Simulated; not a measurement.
Two states of CrPb₂

```
CELL_PARAMETERS angstrom
-0.03371 5.74547 0.15781
7.02081 -2.91431 0.19429
2.78006 -0.19789 -6.47279
ATOMIC_POSITIONS crystal
Cr 0.75465 0.61846 0.65717
Cr 0.17616 0.36147 0.36541
Pb 0.19571 0.29911 0.89123
Pb 0.84340 0.72132 0.12140
Pb 0.62171 0.08515 0.72046
Pb 0.47237 0.94354 0.22359
```

Level: r2SCAN; 500 eV; 4×3×3 (shifted by 0.5, 0.5, 0 steps) mesh; cold occupations (width 0.1718 eV); the program, fixed geometry.

State A: Cr1 along (0.39, -0.03, -0.92), Cr2 along (-0.39, 0.03, 0.92) (spinors with spin-orbit coupling). State B: Cr1 along (0.39, -0.03, -0.92), Cr2 along (0.39, -0.03, -0.92) (spinors with spin-orbit coupling).

Problem. Compare the two self-consistent states.

Solution. State A is lower by 6.1 meV an atom at zero smearing. So small a gap isn't resolved on this mesh where a state is a metal.

```csv
state,free energy (meV/atom),largest moment in a small sphere (μB),net moment (μB/cell),gap on mesh (eV),pressure (GPa),largest force (eV/Å)
A,0.0,3.93,0.05,metal,-5.8,0.34
B,6.0,3.93,9.63,metal,-5.8,0.34
```

Origin: a strained cell with displaced atoms, so it need not be a known compound. Caveats: the k mesh is coarse if the cell is a metal; wide smearing.

Timing: two timed runs behind this (inputs of 6 atoms) took 11 min of wall time each, on 2 threads (processor not recorded). The program was a development build.
